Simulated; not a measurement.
Crystal: PrCrO3.

```
CELL_PARAMETERS angstrom
3.89000 0.00000 0.00000
0.00000 3.89000 0.00000
0.00000 0.00000 3.89000
ATOMIC_POSITIONS crystal
Pr 0.00000 0.00000 0.00000
Cr 0.50000 0.50000 0.50000
O 0.00000 0.50000 0.50000
O 0.50000 0.50000 0.00000
O 0.50000 0.00000 0.50000
```

Measurements of this composition are mostly on another form, of space group No. 62.

Alike in all runs: program unnamed; functional LDA; potentials or basis built-in PAW; cutoff 420 eV (not typed: the program's choice for these potentials); k mesh 5 × 5 × 5; occupations fermi-dirac, width 0.05 eV.

The same cell was started in several ways:

```csv
start,free energy over the lowest (meV/atom),net moment (μB),site or absolute moments (μB),gap
no spin polarisation,180.9,-,-,none (metal or under the smearing width)
"collinear spin, antiferromagnetic start of up to 4.5 μB",3.9,-0.58,Pr +2.01; Cr -2.02; O -0.06,none (metal or under the smearing width)
"collinear spin, ferrimagnetic start of up to 2 μB",3.9,-0.58,Pr +2.01; Cr -2.02; O -0.06,none (metal or under the smearing width)
"collinear spin, antiferromagnetic start of up to 3 μB",3.9,-0.58,Pr +2.01; Cr -2.02; O -0.06,none (metal or under the smearing width)
"collinear spin, random start of up to 1.11 μB",3.9,-0.58,Pr +2.01; Cr -2.02; O -0.06,none (metal or under the smearing width)
"collinear spin, ferromagnetic start of up to 3 μB",0.0,4.91,Pr +2.14; Cr +2.08; O +0.02,none (metal or under the smearing width)
```

The spin-polarised runs without a constraint all converged, yet they end up to 4 meV/atom apart: a converged run can sit in a state that isn't the lowest. Allowing spin polarisation gains 181 meV/atom. A still lower state may exist.

Caveats: the cell is far from rest, so the order of the states can change on relaxing; without U or exact exchange the f levels are misplaced, which can close gaps and shift moments and volumes; the magnetic or orbital state may not be the lowest (some runs); spin-orbit coupling is left out, which moves the levels of the heavy elements (some runs); a cell with one magnetic atom can't hold antiferromagnetic order, which such compounds often take (some runs); an odd number of electrons without spin polarisation forces a metal (some runs).

Cost: 6 timed runs behind this (LDA single point; inputs of 5 atoms) needed 0.82 to 8 s of wall time each (median 3.6 s), on 2 threads of Arm Neoverse V2. Launch command: `dft run input.yaml --threads 2 --pin off --max-ram 5632MiB --backend cpu --events-out ev --progress --plain --runs-dir out`. The hosts were shared with other jobs. The program was a development build.
